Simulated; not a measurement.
BaBr2 built on the 3R-MoS2 prototype, relaxed with r2SCAN+rVV10, was run under altered settings. All numbers are computed, without spin polarisation but where a row says otherwise.

```
Ba Br
1.0
     2.31648    1.33742    6.51410
    -2.31648    1.33742    6.51410
     0.00000   -2.67484    6.51410
Ba Br
1 2
Direct
  0.00039 0.00039 0.00039
  0.42645 0.42645 0.42645
  0.23982 0.23982 0.23982
```

The base run's other keys:
```yaml
kpoints:
  mp_grid: { grid: [4, 4, 4] }
hamiltonian:
  xc: hse06
scf:
  occupations: { method: fixed }
  n_extra_bands: 4
```

It takes 16 iterations with 2337 plane waves at 420 eV and 13 k points, and leaves a mean stress of +0.62 GPa. The gap over this mesh is 4.663 eV.

Outcomes, with energy and stress as changes against the base:

| setting | outcome | ΔF (meV/atom) | Δ mean stress (GPa) | gap on the mesh (eV) | iterations |
| --- | --- | --- | --- | --- | --- |
| PBE hybrid, exx coeff 0.05, omega 0.5 1/Å | converged | – | +0.2 | 3.716 | 11 |
| PBE hybrid, exx coeff 0.3, omega 0.1 1/Å | converged | – | -0.1 | 5.279 | 16 |
| scf.exx.ecutfock_ratio: 2 | converged | 0.0 | 0.0 | 4.663 | 16 |
| PBE hybrid, exx coeff -0.2, omega 0.5 1/Å | refused | – | – | – | – |

A dash marks a value that wasn't obtained or can't be compared. Stress is positive in compression.

- PBE hybrid, exx coeff 0.05, omega 0.5 1/Å. That is 5 % exact exchange, screened with ω = 0.5 1/Å, against HSE06's 25 % screened at 0.208 1/Å. The mean stress moves by +0.2 GPa and the gap on the mesh by -0.947 eV (to 3.716). Totals of different functionals aren't comparable.
- PBE hybrid, exx coeff 0.3, omega 0.1 1/Å. That is 30 % exact exchange, screened with ω = 0.1 1/Å, against HSE06's 25 % screened at 0.208 1/Å. The mean stress moves by -0.1 GPa and the gap on the mesh by +0.617 eV (to 5.279). Totals of different functionals aren't comparable. The program warns that on this mesh the truncation of the exchange isn't bounded, so part of the change can be an error of the mesh.
- PBE hybrid, exx coeff -0.2, omega 0.5 1/Å. The program doesn't start. Error: invalid value for `hamiltonian.xc.exx.coeff`: must be finite and in (0, 1]; got -0.2

Within 1 meV an atom, 0.1 GPa and 0.005 eV of the base stay: scf.exx.ecutfock_ratio: 2.

The runs are scalar-relativistic, without spin-orbit coupling.

The program warns that its thresholds are loose for a hybrid's stress.

Cost: 4 of the runs behind this (inputs of 3 atoms) needed 72 to 93 s of wall time each, on 4 threads (processor not recorded). For example: HSE06 single point, 93 s. Launch command: `dft run input.yaml --threads 4 --pin off --max-ram 3686MiB --backend cpu --events-out ev --progress --plain --runs-dir out`. The program was a development build.
